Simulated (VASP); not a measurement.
# Mn: free atom by spin multiplicity

Mn, atom in box, 1 atom in the cell. PBEsol, fixed spin multiplicity; PAW potentials Mn_pv (PBE set).

Vacuum (Å): 15.

## Input

INCAR.step1:
```
SYSTEM = Mn
PREC     = Accurate       ! precision mode
ENCUT    = 700            ! plane-wave cutoff, eV
EDIFF    = 1E-5           ! SCF threshold, eV
NELM     = 70             ! most SCF steps
ALGO     = All            ! electronic algorithm
ISMEAR   = 0              ! smearing method
SIGMA    = 0.002          ! smearing width, eV
LREAL    = .False.        ! projectors in reciprocal space
LASPH    = .True.         ! aspherical terms in the spheres
LMAXMIX  = 4              ! l up to which the mixer works
LORBIT   = 11             ! projections on sites
LWAVE    = .False.        ! write WAVECAR
LCHARG   = .False.        ! write CHGCAR
GGA      = PS             ! functional
ISYM     = 0            
ISPIN    = 2              ! spin polarisation
NBANDS   = 16             ! bands
NUPDOWN  = 3              ! fixed moment
MAGMOM   = 3              ! initial moments
```

INCAR.step2, as INCAR.step1 but for:
```
- NUPDOWN = 3
- MAGMOM = 3
+ NUPDOWN = 5
+ MAGMOM = 5
```

INCAR.step3 changes the same tags again: MAGMOM = 7; NUPDOWN = 7.

KPOINTS:
```
k-points
0
Gamma
  1 1 1
```

POSCAR:
```
Mn
1.0
   15.0000000000      0.0000000000      0.0000000000
    0.0000000000     15.3000000000      0.0000000000
    0.0000000000      0.0000000000     15.6000000000
Mn
1
Direct
    0.5000000000      0.5000000000      0.5000000000
```

Commands (each step's output is kept before the next begins):
```
cat potpaw_PBE.64/Mn_pv/POTCAR > POTCAR
cp INCAR.step1 INCAR
mpirun -np 4 vasp_gam > vasp.out
rm WAVECAR CHG
cp INCAR.step2 INCAR
mpirun -np 4 vasp_gam > vasp.out
rm WAVECAR CHG
cp INCAR.step3 INCAR
mpirun -np 4 vasp_gam > vasp.out
```

## Result

- Unpaired electrons plus one, at the lowest energy: 6
- Energy of the lowest multiplicity (eV, against VASP's reference atom): -5.16

Energy by multiplicity:

| Unpaired electrons plus one | Energy (eV) | Whole occupations |
|---|---|---|
| 4 | 1.787 | yes |
| 6 | 0.000 | yes |
| 8 | 2.129 | yes |

Limits: A fixed number of unpaired electrons doesn't make a pure spin state.

VASP 6.6.1 took 920 s on 4 cores (Intel Xeon Platinum 8488C (Sapphire Rapids)), a shared host.
